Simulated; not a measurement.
A series in volume ratio on LaCu2

Plane-wave density functional theory, PAW datasets, Gaussian smearing 0.05 eV: equation of state, the given zero-pressure cell scaled in volume with shape and atoms relaxed. The results are calculated, by an electronic-structure code.

The cell before it is scaled or strained (space group P6/mmm, No. 191):
```
LaCu2
1.0
      4.3315     0.0000     0.0000
     -2.1657     3.7512     0.0000
      0.0000     0.0000     3.6799
La Cu
1 2
Direct
  0.00000 0.00000 0.00000
  0.33330 0.66670 0.50000
  0.66670 0.33330 0.50000
```

Settings of every row: functional revPBE; exact exchange fraction 0; fraction rule fixed; exchange screening 0 Å⁻¹; dispersion D4; spin treatment none; moment partition spheres; spin axis none; wave cutoff 420 eV; k mesh 8x8x6.

Atom hubbard u: 0 on all atoms.

Limits: no spin-orbit coupling, which matters for these elements.

| row | volume ratio | V (Å³/atom) | energy above given cell (meV per atom) | pressure (GPa) |
| --- | --- | --- | --- | --- |
| 1 | 0.96 | 19.133 | 7.58 | 3.14 |
| 2 | 0.98 | 19.532 | 1.86 | 1.52 |
| 3 | 1 | 19.931 | 0 | 0.06 |
| 4 | 1.02 | 20.329 | ? | ? |
| 5 | 1.04 | 20.728 | 6.36 | -2.5 |

Question: what energy above given cell and pressure should row 4 give?

Worked fit of energy above given cell. Take u = (V_r/V)^(2/3) − 1 with V_r = 19.732 Å³ an atom, which is twice the finite (Eulerian) strain; such expansions in the strain, on which the Birch-Murnaghan equation of state is built, carry the rest volume and the bulk modulus. The shown rows have u = 0.02076, 0.00681, -0.00667, -0.0323. Least squares give energy above given cell = 0.472 + 137.07 × u + 9888.2 × u² meV per atom; a straight line predicts inner rows, each left out in turn, worse (root mean square 4.4 against 0.0072 meV per atom). All shown rows lie on it to the printed digit. Its lowest point lies at u = -0.0069, or V = 19.94 Å³ an atom, and the curvature there gives the bulk modulus with shape and atoms relaxed, B = (4/9)(1 + u)² E″(u)/V = 69.7 GPa. The withheld row has u = -0.01968, so the fit gives 0.472 + 137.07 × (-0.01968) + 9888.2 × (-0.01968)² = 1.60 meV per atom.

The calculation gave 1.59 meV per atom. The fit lies 0.01 meV per atom (0.13 % of the column's range) above it, one unit of the last digit.

Worked fit of pressure. Take u = (V_r/V)^(2/3) − 1 with V_r = 19.732 Å³ an atom, which is twice the finite (Eulerian) strain; such expansions in the strain, on which the Birch-Murnaghan equation of state is built, carry the rest volume and the bulk modulus. The shown rows have u = 0.02076, 0.00681, -0.00667, -0.0323. Least squares give pressure = 0.772 + 109 × u + 239 × u² GPa; a straight line predicts inner rows, each left out in turn, worse (root mean square 0.1 against 0.011 GPa). The rows lie off it by 0.00, -0.01, 0.00, 0.00. The pressure vanishes at u = -0.0072, or V = 19.95 Å³ an atom, and there the bulk modulus with shape and atoms relaxed is B = −V dP/dV = (2/3)(1 + u) dP/du = 69.9 GPa. The withheld row has u = -0.01968, so the fit gives 0.772 + 109 × (-0.01968) + 239 × (-0.01968)² = -1.28 GPa.

The calculation gave -1.31 GPa. The fit lies 0.03 GPa (2.3 % of the value, 0.53 % of the column's range) above it; its largest miss of a shown row is 0.01 GPa.

Run times: 5 of the runs behind this (inputs of 3 atoms) took 4.4 to 5.8 s of wall time each (median 5.5 s), on 4 threads of Arm Neoverse V1. Launch command: `dft run input.yaml --threads 4 --pin off --max-ram 6144MiB --backend cpu --events-out ev --progress --plain --runs-dir out`. The hosts were shared, so the times are rough. The program was a development build.
